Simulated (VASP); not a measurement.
# InAs: local potentials

InAs, F-43m (no. 216), 2 atoms in the cell. LDA, local potentials; PAW potentials In_d, As (LDA set).

## Input

INCAR.step1:
```
PREC = Accurate
ENCUT = 750
EDIFF = 1E-6
ISMEAR = 0
SIGMA = 0.02
LASPH = True
LREAL = False
ALGO = Normal
NELM = 120
LWAVE = True
LCHARG = False
NBANDS = 16
KPAR = 2
GGA = CA
LVHAR = True
```

INCAR.step2, as INCAR.step1 but for:
```
- LWAVE = True
- LVHAR = True
+ ISTART = 1
+ LWAVE = False
+ LVTOT = True
```

KPOINTS:
```
Automatic mesh
0
Gamma
  11 11 11
  0 0 0
```

POSCAR:
```
InAs
1.0
    0.0000000000      3.0180000000      3.0180000000
    3.0180000000      0.0000000000      3.0180000000
    3.0180000000      3.0180000000      0.0000000000
In As
1 1
Direct
    0.0000000000      0.0000000000      0.0000000000
    0.7500000000      0.7500000000      0.7500000000
```

Commands (each step's output is kept before the next begins):
```
cat potpaw_LDA.64/In_d/POTCAR potpaw_LDA.64/As/POTCAR > POTCAR
cp INCAR.step1 INCAR
mpirun -np 2 vasp_std > vasp.out
cp INCAR.step2 INCAR
mpirun -np 2 vasp_std > vasp.out
```

## Result

- Top filled level over the potential at the emptiest point (eV): -3.96
- Mean exchange-correlation potential (eV): -9.44
- Exchange-correlation potential at the emptiest point (eV): -4.27

Limits: the top filled level is the valence top on the mesh where the run has a gap and the Fermi level where it has none, and both move with the k mesh.

VASP 6.6.1 took 22 s on 2 cores (Intel Xeon 6975P-C (Granite Rapids)), a shared host.
